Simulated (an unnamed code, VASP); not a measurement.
## Be: VASP beside the unnamed code

```
CELL_PARAMETERS angstrom
1.56939 -1.71261 0.00000
1.56939 1.71261 0.00000
0.00000 0.00000 3.62018
ATOMIC_POSITIONS crystal
Be 0.25000 0.75000 0.25333
Be 0.75000 0.25000 0.74667
```

Alike in both runs: task relaxation of cell and atoms; functional PBE; k mesh 8 × 8 × 6; occupations gaussian, width 0.1 eV; no spin polarisation.

|  | VASP | unnamed code |
| --- | --- | --- |
| version | VASP 6.6.1 | unnamed code |
| potentials or method | VASP PAW PBE potentials, release 64 (Be) | scalar-relativistic, plane waves, PAW |
| plane-wave cutoff (eV) | 600 | 420 |
| valence electrons in the cell | 4 | 4 |

VASP gave:

```
gap on the k mesh at the Fermi level, each at its own relaxed structure (eV) : none
relaxed volume (Å³/atom)                                                     : 7.90
relaxed cell length with the largest relative difference (Å)                 : 2.225
energy change over the relaxation (meV/atom)                                 : -146
```

Q: What did the unnamed code give for the same quantities?

A: gap on the k mesh at the Fermi level, each at its own relaxed structure (eV): none; relaxed volume (Å³/atom): 7.88; relaxed cell length with the largest relative difference (Å): 2.222; energy change over the relaxation (meV/atom): -147.

A gap of «none» marks a metal or a gap that the smearing closes.

Caveats: the volume moved by over 15 % (VASP).

How long it took:

- unnamed code: 3.3 s of wall time on 1 thread of an Intel Xeon 6975P-C (Granite Rapids), started by `dft run input.yaml --threads 1 --pin off --max-ram 2560MiB --backend cpu --events-out ev --progress --plain --runs-dir out`.

Each run was timed once on a shared host, so it is rough. The unnamed code's time covers its whole relaxation, of 8 steps. The unnamed code was a development build. These times show the scale of the cost.
